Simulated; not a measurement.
# Bi₄S₃Cl₄: reading a single point

```
S Bi Cl
1.0
     7.91899   -0.17812   -0.16045
    -0.09182    4.22592   -0.08532
    -0.20684   -0.21337   10.05454
S Bi Cl
3 4 4
Direct
  0.86052 0.27594 0.95808
  0.69806 0.82117 0.42953
  0.24259 0.76736 0.02882
  0.12998 0.20289 0.86106
  0.36849 0.72081 0.35654
  0.58355 0.22187 0.61696
  0.86583 0.76538 0.13123
  0.53527 0.28889 0.20862
  0.97521 0.77179 0.66115
  0.04018 0.28848 0.32274
  0.46816 0.82556 0.81640
```

Level: PBE, no spin polarisation; 420 eV; 3×4×2 (shifted by 0, 0.5, 0 steps) mesh; fermi-dirac occupations (width 0.1 eV); the program, fixed geometry.

- Band edges: Within 0.7 eV of the edges, the states project mainly on Bi p (66 %), Cl p (16 %) and S p (14 %) below the gap and on Bi p (69 %) and S p (15 %) above it.
- Electronic structure: The gap on the k mesh is 0.78 eV; the mesh may miss the band edges, so the true gap of this level can be smaller.
- Contacts: S–Bi at 2.41 Å: least valence density 0.65 e/Å³ and ELF 0.47 there. Bi–Cl at 2.73 Å: least valence density 0.33 e/Å³ and ELF 0.29 there. S–Cl at 2.85 Å: least valence density 0.20 e/Å³ and ELF 0.15 there, a closed-shell (ionic or weak) contact. These are pseudo-fields; inside the PAW spheres they differ from the all-electron ones.
- Forces: The largest is on S1: 2.52 eV/Å, components (-2.35, -0.45, 0.77). It makes 160° with the line to a nearest neighbour, Bi4 at 2.41 Å, pointing away from it.
- Charges: Bader charges in e: Bi +0.86 to +1.35, S -0.77 to -0.67, Cl -0.64 to -0.60. In the mean Bi gives up most and S takes most.

Origin: a cell with a point defect, so it need not be a known compound. Caveats: an odd or shifted mesh can miss the band edges, so this level's true gap may be smaller; no spin-orbit coupling, which can shift this gap by tenths of an eV; atoms or cell far from equilibrium.

Cost: the run behind this (11 atoms in its input) took 36 s on 2 threads (processor not recorded). The program was a development build.
